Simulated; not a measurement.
A plane-wave DFT run (scalar-relativistic PAW potentials unless the input names others): input and command.

```yaml
crystal:
  lattice:
    - [1.89175559, -1.09281551, -0.00151176]
    - [1.89175559, 1.09281551, -0.00151176]
    - [-1.25859558, 0.0, 3.57020046]
  atoms:
    - { symbol: Ag, position: [0.0, 0.5, 0.0] }
    - { symbol: Ag, position: [0.5, 0.0, 0.5] }
    - { symbol: Br, position: [0.7485584936, 0.2514415064, 0.25] }
    - { symbol: Br, position: [0.2514415064, 0.7485584936, 0.75] }
basis:
  ecutwfc: 420
kpoints:
  mp_grid: { grid: [8, 8, 4] }
hamiltonian:
  xc: pbe
scf:
  occupations: { method: gaussian, width: 0.02 }
  max_iter: 75
output:
  forces: true
  eigenvalues: true
  stress: true
```

```bash
dft run input.yaml --threads 1 --pin off --max-ram 2560MiB --backend cpu --events-out ev --progress --plain --runs-dir out
```

Abridged log:
```
Pseudopotentials: kind: paw
Pseudopotential: Ag, paw, valence charge 19, recommended cutoff 420 eV (normal)
Pseudopotential: Br, paw, valence charge 7, recommended cutoff 420 eV (normal)
Functional definition: PBE
Crystal: 4 atoms, lattice volume = 14.757 Å³
Basis set: ecut = 420 eV, 275 PW (Γ), exchange–correlation on 30×30×54 points (8 copies of the dense FFT grid, shifted against one another)
Bands: 32, of which v1, the nominal top of the filled ones, is band 26 counted from 1 (25 counted from 0)
Symmetry: 4 space group operations
Space group: C2/c (ITA 15), of the structure as read, at distance tolerance 2.5e-5 Å
k-points: 78 of 256
Initial density: superposition of atomic densities (neutral atoms: chi_scale 0, normalization atom), corrected by the library's trained network
Initial wavefunctions: pseudopotential atomic-orbital guess
Functional: x = pbe(κ = 0.804, μ = 0.21951497), c = pbe(β = 0.06672455)
SCF iter   1: F=—  HF=-20400.033411 eV  |F-HF|=—  |Δ(HF+E_count)|=         —  Δρ=1.17e0  dr2=9.59e1  ethr=1.77e-3  ⟨swp⟩=9.0  Hψ=14861  notcnv=0  defer=1
SCF iter   2: F=—  HF=-20390.448803 eV  |F-HF|=—  |Δ(HF+E_count)|=    9.58e0  Δρ=5.97e-1  dr2=1.90e1  ethr=1.77e-3  ⟨swp⟩=4.7  Hψ=9046  notcnv=0  defer=117
SCF iter   3: F=—  HF=-20399.668948 eV  |F-HF|=—  |Δ(HF+E_count)|=    9.22e0  Δρ=1.37e-1  dr2=1.81e0  ethr=1.77e-3  ⟨swp⟩=4.1  Hψ=6770  notcnv=0  defer=115
SCF iter   4: F=—  HF=-20399.100928 eV  |F-HF|=—  |Δ(HF+E_count)|=   5.68e-1  Δρ=1.73e-2  dr2=1.48e-2  ethr=1.77e-3  ⟨swp⟩=3.3  Hψ=6293  notcnv=0  defer=127
SCF iter   5: F=—  HF=-20399.126778 eV  |F-HF|=—  |Δ(HF+E_count)|=   2.59e-2  Δρ=4.59e-3  dr2=1.79e-3  ethr=2.85e-5  ⟨swp⟩=3.3  Hψ=6874  notcnv=0  defer=129
SCF iter   6: F=—  HF=-20399.127541 eV  |F-HF|=—  |Δ(HF+E_count)|=   7.63e-4  Δρ=5.75e-4  dr2=2.93e-5  ethr=3.44e-6  ⟨swp⟩=2.8  Hψ=5250  notcnv=0  defer=129
SCF iter   7: F=—  HF=-20399.127538 eV  |F-HF|=—  |Δ(HF+E_count)|=   3.06e-6  Δρ=2.54e-4  dr2=6.47e-6  ethr=5.63e-8  ⟨swp⟩=3.5  Hψ=5660  notcnv=0  defer=129
SCF iter   8: F=-20399.127535 eV  HF=-20399.127535 eV  |F-HF|=4.95e-9  |Δ(HF+E_count)|=   2.60e-6  Δρ=1.89e-5  dr2=1.52e-8  ethr=1.92e-10  ⟨swp⟩=16.0  Hψ=20735  notcnv=0
SCF 1 converged in 8 iterations: F = -20399.127535 eV  dr2 = 1.52e-8
SCF converged after 8 iterations
Free energy (F): -20399.127535 eV
Harris-Foulkes:  -20399.127535 eV  (|F-HF|=4.95e-9)
Internal energy: -20399.127008 eV  (E = F + TS)
E sigma→0 (E₀):  -20399.127272 eV
Entropy (-TS):   -0.000527 eV (-0.132 meV/atom)
Fermi energy:    84.999837 eV
--- Forces (eV/Å), atoms counted from 1 ---
  atom   1  Ag     0.00000000     0.00000000     0.00000000
  atom   2  Ag     0.00000000     0.00000000     0.00000000
  atom   3  Br     0.00000000    -1.12440043     0.00000000
  atom   4  Br     0.00000000     1.12440043     0.00000000
--- Stress (GPa, compression-positive) ---
     7296.217910       0.000000     -10.616672
        0.000000    7291.145322       0.000000
      -10.616708       0.000000    7282.855997
  P = ⅓ Tr σ = 7290.0731 GPa (72900.731 kbar)
```

Problem. The run was meant for a cell not far from equilibrium. What is wrong with this input?

Solution. The fault is a lattice far too small (lattice vectors times 0.529). Setting it back cures it. The run converged all the same, with an energy at zero smearing 87.4 eV/atom above the reference's, pressure 7290.07 GPa, largest force 1.124 eV/Å, no gap on the mesh, so convergence alone doesn't show that an input is right. A reference run of the cell with lattice vectors 3.5749 -2.0651 -0.0029; 3.5749 2.0651 -0.0029; -2.3784 0.0000 6.7467 Å and the atoms in their places converged, and the end of its own relaxation has pressure 0.02 GPa, largest force 0.000 eV/Å, gap on the mesh 0.69 eV.

Time: 4.4 s on 1 thread of Arm Neoverse V1, with other jobs on the host, peak memory 0.3 GiB.